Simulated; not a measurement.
input.yaml

```yaml
crystal:
  lattice:
    - [-3.3592246192, 2.9436719466, 1.3962087942]
    - [2.9436719466, -3.3592246192, 1.3962087942]
    - [2.4415574873, 2.4415574873, -2.1572942751]
  atoms:
    - { symbol: Al, position: [0.9895493806, 0.0104506194, 0.0] }
    - { symbol: Al, position: [0.7604506194, 0.2395493806, 0.5] }
hamiltonian:
  xc: revpbe
  pseudopotentials:
    kind: paw
    paw:
      Al: "pseudopotentials/Al.paw"
basis:
  ecutwfc: 420
  fft_grid_basis: typed
kpoints:
  mp_grid: { grid: [18, 18, 12], shift: [0, 0, 0] }
magnetization:
  spin_polarized: false
scf:
  occupations: { method: fermi_dirac, width: 0.1 }
  lower_state_search: "off"
output:
  stress: true
  write_density: true
  write_potential: true
  elf: true
  volumetric_format: npy
```

Terminal output

```
Engine: dft, aarch64-unknown-linux-gnu
Pseudopotentials: kind: paw
Pseudopotential: Al, paw, valence charge 3, recommended cutoff 420 eV (normal) 
Functional definition: revPBE
  parameter kappa = 1.245
  parameter beta = 0.06672455060314922
  exchange = pbe_x(kappa = kappa, mu = beta*pi^2/3)
  correlation = pbe_c(beta = beta)
Crystal: 2 atoms, lattice volume = 37.322 Å³
Basis set: ecut = 420 eV, 735 PW (Γ)
Bands: 7, of which v1, the nominal top of the filled ones, is band 3 counted from 1 (2 counted from 0)
Symmetry: 4 space group operations
Space group: C2/c (ITA 15), of the structure as read, at distance tolerance 3.3e-5 Å
k-points: 1037 of 3888
Non-local potential: Al, projectors of the file, l = 0: 2, l = 1: 2, l = 2: 1
PAW form: soft (Blöchl's): semilocal exchange-correlation on the pseudo side does not see the compensation charge
PAW frozen core: Al, regenerated for the run's functional, and the local potential with it (the file was generated under x = pbe(κ = 0.804, μ = 0.2195149727645171), c = pbe(β = 0.06672455060314922))
PAW one-centre angular grid: Al, 110 points (default); XC on 64 Gauss nodes
Initial density: superposition of atomic densities (neutral atoms: chi_scale 0, normalization atom), corrected by the library's trained network
Initial wavefunctions: pseudopotential atomic-orbital guess
Functional: x = revpbe(κ = 1.245, μ = 0.2195149727645171), c = pbe(β = 0.06672455060314922)
SCF iter   1: F=—  HF=-1079.079259 eV  |F-HF|=—  |Δ(HF+E_count)|=         —  Δρ=1.63e-3  dr2=1.20e-3  ethr=1.77e-3  ⟨swp⟩=5.1  Hψ=58147  notcnv=0
SCF iter   2: F=—  HF=-1079.079142 eV  |F-HF|=—  |Δ(HF+E_count)|=   1.16e-4  Δρ=1.04e-3  dr2=5.00e-4  ethr=1.99e-5  ⟨swp⟩=1.3  Hψ=15970  notcnv=0
SCF iter   3: F=—  HF=-1079.079023 eV  |F-HF|=—  |Δ(HF+E_count)|=   1.20e-4  Δρ=4.54e-5  dr2=7.49e-7  ethr=8.34e-6  ⟨swp⟩=2.0  Hψ=9443  notcnv=0
SCF iter   4: F=—  HF=-1079.079022 eV  |F-HF|=—  |Δ(HF+E_count)|=   6.03e-7  Δρ=2.33e-5  dr2=7.65e-7  ethr=1.25e-8  ⟨swp⟩=2.1  Hψ=10526  notcnv=0
iter 5 did not close the SCF: its close was put off for the readings that it lacked (scf_convergence_deferred on its scf_iter line)
SCF iter   5: F=-1079.079022 eV  HF=-1079.079022 eV  |F-HF|=7.24e-10  |Δ(HF+E_count)|=   2.38e-7  Δρ=5.39e-6  dr2=1.01e-8  ethr=1.25e-8  ⟨swp⟩=1.8  Hψ=9060  notcnv=0
SCF iter   6: F=-1079.079022 eV  HF=-1079.079022 eV  |F-HF|=1.43e-10  |Δ(HF+E_count)|=  6.41e-11  Δρ=8.23e-7  dr2=1.62e-10  ethr=1.68e-10  ⟨swp⟩=4.2  Hψ=30978  notcnv=0
SCF 1 converged in 6 iterations: F = -1079.079022 eV  dr2 = 1.62e-10
SCF converged after 6 iterations
Free energy (F): -1079.079022 eV
Harris-Foulkes:  -1079.079022 eV  (|F-HF|=1.43e-10)
Internal energy: -1079.051401 eV  (E = F + TS)
E sigma→0 (E₀):  -1079.065211 eV
Entropy (-TS):   -0.027621 eV (-13.810 meV/atom)
Fermi energy:    6.712198 eV
--- Per-component energies (eV) ---
  E_band       = 15.569991
  E_kinetic    = 42.843791
  E_local      = 13.742809  (includes V_loc(G=0)·N_el)
  E_nonlocal   = 20.210227
  E_hartree    = 0.795810
  E_xc         = -78.311987
  E_vxc        = -56.005984  (∫ρ·V_xc dr)
  E_paw        = -938.486112  (= ΣΔE_a)
  E_vpaw       = -6.812469  (= ΣTr[D̂ρ^β])
  E_aug_tail   = -0.000003  (compensation charges beyond the density's cutoff)
  E_ewald      = -139.817214
  E_core_change = -0.028722  (= ΣΔE_core)
  E_smearing   = -0.027621  (= −TS)
  E_closure    = 0.000000  (closes the sum)
  Σ components = -1079.079022   (vs F -1079.079022, Δ=0.00e0)
--- Stress (GPa, compression-positive) ---
       -2.581772       0.176054       0.010029
        0.176054      -2.581772       0.010029
        0.010029       0.010029      -2.521195
  P = ⅓ Tr σ = -2.5616 GPa (-25.616 kbar)
--- Band table (eV; the first three rows and the last of 1037) ---
  k-point 0: bands = ["-3.6085", "3.4193", "4.0921", "12.2175", "12.6884", "14.3492", "15.5159"]
  k-point 1: bands = ["-3.4893", "3.5301", "4.2092", "10.0994", "14.4428", "14.6230", "15.4691"]
  k-point 2: bands = ["-3.1324", "3.8626", "4.5592", "7.8461", "14.3528", "14.4736", "14.7579"]
  k-point 1036: bands = ["1.9952", "1.9952", "2.9378", "2.9378", "15.7016", "15.7016", "16.1232"]
```

The revPBE equation of state behind this (2 atoms in its input) needed 11 s (wall time) on 2 threads of Arm Neoverse V1. The host was shared, and the program was a development build.
